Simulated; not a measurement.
An input:

```yaml
crystal:
  lattice:
    - [2.5420818099, 0.0, 0.0]
    - [0.0, 2.5420818099, 0.0]
    - [0.0, 0.0, 2.5420818099]
  atoms:
    - { symbol: Zn, position: [0.0, 0.0, 0.0] }
hamiltonian:
  xc: revpbe
  pseudopotentials:
    kind: paw
    paw:
      Zn: "pseudopotentials/Zn.paw"
basis:
  ecutwfc: 420
  fft_grid_basis: typed
kpoints:
  mp_grid: { grid: [12, 12, 12], shift: [0, 0, 0] }
magnetization:
  spin_polarized: false
scf:
  occupations: { method: fermi_dirac, width: 0.1 }
relax:
  max_steps: 60
  f_tol: 0.01
  cell: {}
output:
  write_density: true
  write_potential: true
  elf: true
  volumetric_format: npy
```

Terminal output

```
Engine: dft, x86_64-unknown-linux-gnu
Pseudopotentials: kind: paw
Pseudopotential: Zn, paw, valence charge 12, recommended cutoff 420 eV (normal) 
Functional definition: revPBE
  parameter kappa = 1.245
  parameter beta = 0.06672455060314922
  exchange = pbe_x(kappa = kappa, mu = beta*pi^2/3)
  correlation = pbe_c(beta = beta)
Crystal: 1 atoms, lattice volume = 16.427 Å³
Basis set: ecut = 420 eV, 341 PW (Γ), exchange–correlation on 36×36×36 points (8 copies of the dense FFT grid, shifted against one another)
Bands: 10, of which v1, the nominal top of the filled ones, is band 6 counted from 1 (5 counted from 0)
Symmetry: 48 space group operations
Space group: Pm-3m (ITA 221), of the structure as read, at distance tolerance 2.5e-5 Å
k-points: 84 of 1728
Non-local potential: Zn, projectors of the file, l = 0: 2, l = 1: 2, l = 2: 3, l = 3: 1
PAW form: soft (Blöchl's): semilocal exchange-correlation on the pseudo side does not see the compensation charge
PAW frozen core: Zn, regenerated for the run's functional, and the local potential with it (the file was generated under x = pbe(κ = 0.804, μ = 0.2195149727645171), c = pbe(β = 0.06672455060314922))
PAW one-centre angular grid: Zn, 590 points (default); XC on 64 Gauss nodes
Initial density: superposition of atomic densities (neutral atoms: chi_scale 0, normalization atom), corrected by the library's trained network
Initial wavefunctions: pseudopotential atomic-orbital guess
Functional: x = revpbe(κ = 1.245, μ = 0.2195149727645171), c = pbe(β = 0.06672455060314922)
SCF iter   1: F=—  HF=-3322.620590 eV  |F-HF|=—  |Δ(HF+E_count)|=         —  Δρ=7.58e-3  dr2=5.00e-3  ethr=1.77e-3  ⟨swp⟩=5.0  Hψ=5421  notcnv=0
SCF iter   2: F=—  HF=-3322.619546 eV  |F-HF|=—  |Δ(HF+E_count)|=   1.04e-3  Δρ=1.95e-3  dr2=2.47e-4  ethr=4.17e-5  ⟨swp⟩=2.0  Hψ=2130  notcnv=0  defer=5
SCF iter   3: F=—  HF=-3322.619048 eV  |F-HF|=—  |Δ(HF+E_count)|=   4.97e-4  Δρ=3.82e-4  dr2=1.05e-5  ethr=2.06e-6  ⟨swp⟩=2.0  Hψ=1337  notcnv=0  defer=5
SCF iter   4: F=—  HF=-3322.619028 eV  |F-HF|=—  |Δ(HF+E_count)|=   2.03e-5  Δρ=1.76e-4  dr2=2.48e-6  ethr=8.75e-8  ⟨swp⟩=2.0  Hψ=1348  notcnv=0  defer=5
SCF iter   5: F=—  HF=-3322.619030 eV  |F-HF|=—  |Δ(HF+E_count)|=   2.09e-6  Δρ=1.30e-4  dr2=1.51e-6  ethr=2.07e-8  ⟨swp⟩=2.0  Hψ=1337  notcnv=0  defer=5
SCF iter   6: F=—  HF=-3322.619030 eV  |F-HF|=—  |Δ(HF+E_count)|=   3.36e-7  Δρ=6.30e-5  dr2=3.60e-7  ethr=1.26e-8  ⟨swp⟩=2.0  Hψ=1209  notcnv=0  defer=5
SCF iter   7: F=-3322.619030 eV  HF=-3322.619030 eV  |F-HF|=1.17e-8  |Δ(HF+E_count)|=   1.09e-7  Δρ=1.14e-5  dr2=1.18e-8  ethr=8.33e-10  ⟨swp⟩=7.5  Hψ=4285  notcnv=0
SCF 1 converged in 7 iterations: F = -3322.619030 eV  dr2 = 1.18e-8
...
SCF iter   2: F=—  HF=-3322.673120 eV  |F-HF|=—  |Δ(HF+E_count)|=   2.59e-3  Δρ=7.76e-4  dr2=7.79e-6  ethr=1.00e-7  ⟨swp⟩=2.0  Hψ=1342  notcnv=0
SCF iter   3: F=—  HF=-3322.673864 eV  |F-HF|=—  |Δ(HF+E_count)|=   7.44e-4  Δρ=2.40e-4  dr2=2.99e-6  ethr=6.49e-8  ⟨swp⟩=2.0  Hψ=1331  notcnv=0
SCF iter   4: F=—  HF=-3322.673908 eV  |F-HF|=—  |Δ(HF+E_count)|=   4.40e-5  Δρ=6.45e-5  dr2=7.33e-8  ethr=2.49e-8  ⟨swp⟩=2.0  Hψ=1293  notcnv=0
SCF iter   5: F=—  HF=-3322.673913 eV  |F-HF|=—  |Δ(HF+E_count)|=   4.34e-6  Δρ=5.47e-6  dr2=3.02e-9  ethr=6.11e-10  ⟨swp⟩=2.5  Hψ=1358  notcnv=0
SCF iter   6: F=—  HF=-3322.673913 eV  |F-HF|=—  |Δ(HF+E_count)|=   2.67e-8  Δρ=9.91e-7  dr2=7.49e-11  ethr=2.52e-11  ⟨swp⟩=1.3  Hψ=974  notcnv=0
SCF iter   7: F=-3322.673913 eV  HF=-3322.673913 eV  |F-HF|=3.64e-12  |Δ(HF+E_count)|=   1.04e-9  Δρ=1.45e-7  dr2=4.39e-12  ethr=1.00e-12  ⟨swp⟩=5.5  Hψ=3264  notcnv=0
SCF 5 converged in 7 iterations: F = -3322.673913 eV  dr2 = 4.39e-12
relax step   5: F+E_penalty+E_count = -3322.67391268 eV  Δ(F+E_penalty+E_count) = -1.238e-3 eV  max|allowed force component| = 0.000e0 eV/Å  Δτ_max = 0.0000 Å  P = -0.038 GPa  Ω = 18.869 Å³  stress off target by 3.79e-2 GPa  SCF on the basis re-selected at this cell (its energy is not comparable with the rows above)  (7 SCF iters)
basis re-selected at this cell: Δ(F+E_penalty+E_count) = -1.238e-3 eV, ΔP = -0.046 GPa vs the last step (what re-selecting the basis moved, of the pressure what is left beyond the Pulay correction that the steps carried, after the strain that the cell walked since its last selection, with what the two solves' SCF thresholds leave and, on support functions, any second-order correction that the steps lacked; it is no measure of the basis error at this ecutwfc). This SCF's stress stands 3.79e-2 GPa from its target on what of the cell is left free (relax.cell.stress_tol is 5.00e-2 GPa) and its largest allowed force component is 0.00e0 eV/Å (relax.f_tol is 1.00e-2 eV/Å): within both
SCF converged after 7 iterations
Free energy (F): -3322.673913 eV
Harris-Foulkes:  -3322.673913 eV  (|F-HF|=3.64e-12)
Internal energy: -3322.659895 eV  (E = F + TS)
E sigma→0 (E₀):  -3322.666904 eV
Entropy (-TS):   -0.014018 eV (-14.018 meV/atom)
Fermi energy:    8.074760 eV
--- Per-component energies (eV) ---
  E_band       = 18.674543
  E_kinetic    = 129.877041
  E_local      = -1705.860481  (includes V_loc(G=0)·N_el)
  E_nonlocal   = 610.832598
  E_hartree    = 713.319878
  E_xc         = -137.134873
  E_vxc        = -51.029804  (∫ρ·V_xc dr)
  E_paw        = -1828.693426  (= ΣΔE_a)
  E_vpaw       = -391.784135  (= ΣTr[D̂ρ^β])
  E_aug_tail   = -0.000380  (compensation charges beyond the density's cutoff)
  E_ewald      = -1104.943349
  E_core_change = -0.056904  (= ΣΔE_core)
  E_smearing   = -0.014018  (= −TS)
  E_closure    = 0.000000  (closes the sum)
  Σ components = -3322.673913   (vs F -3322.673913, Δ=0.00e0)
--- Forces (eV/Å), atoms counted from 1 ---
  atom   1  Zn    -0.00000000    -0.00000000    -0.00000000
  max |Σ_I F_I| component: 1.95e-32 eV/Å
--- Stress (GPa, compression-positive) ---
       -0.037943       0.000000      -0.000000
        0.000000      -0.037943      -0.000000
       -0.000000      -0.000000      -0.037943
  P = ⅓ Tr σ = -0.0379 GPa (-0.379 kbar)
--- Band table (eV; the first three rows and the last of 84) ---
  k-point 0: bands = ["-0.6439", "0.3072", "0.3072", "1.3784", "1.3784", "1.3784", "19.9665", "19.9665", "19.9665", "22.7553"]
  k-point 1: bands = ["-0.4960", "0.3147", "0.3485", "1.3568", "1.3568", "1.3801", "17.9043", "20.1388", "20.1388", "22.8635"]
  k-point 2: bands = ["-0.1043", "0.3355", "0.5168", "1.2984", "1.2984", "1.3851", "14.9920", "20.6460", "20.6460", "23.1949"]
  k-point 83: bands = ["0.5577", "0.5577", "0.5577", "1.6489", "1.6489", "13.4508", "13.4508", "13.4508", "17.0574", "18.4541"]
--- Relaxed structure (4 steps of the walk, 4 accepted, 1 SCFs on fresh bases) ---
  F+E_penalty+E_count = -3322.67391268 eV   max|allowed force component| = 0.000e0 eV/Å   (the final SCF, on the basis selected at the relaxed cell)
  cell:  # Å, volume = 18.8689 Å³
    - [2.662251965655822, -1.2839532962581573e-33, 8.9876730738071e-34]
    - [-3.3382785702712086e-33, 2.662251965655822, 0.0]
    - [-1.1555579666323415e-33, 0.0, 2.662251965655822]
  atoms:
    - { symbol: Zn, position: [0.0, 0.0, 0.0] }
```

The revPBE relaxation behind this took 3.1 s of wall time on 2 threads of Intel Xeon Platinum 8259CL (Skylake/Cascade Lake). The host was shared, so the time is rough. The program was a development build.
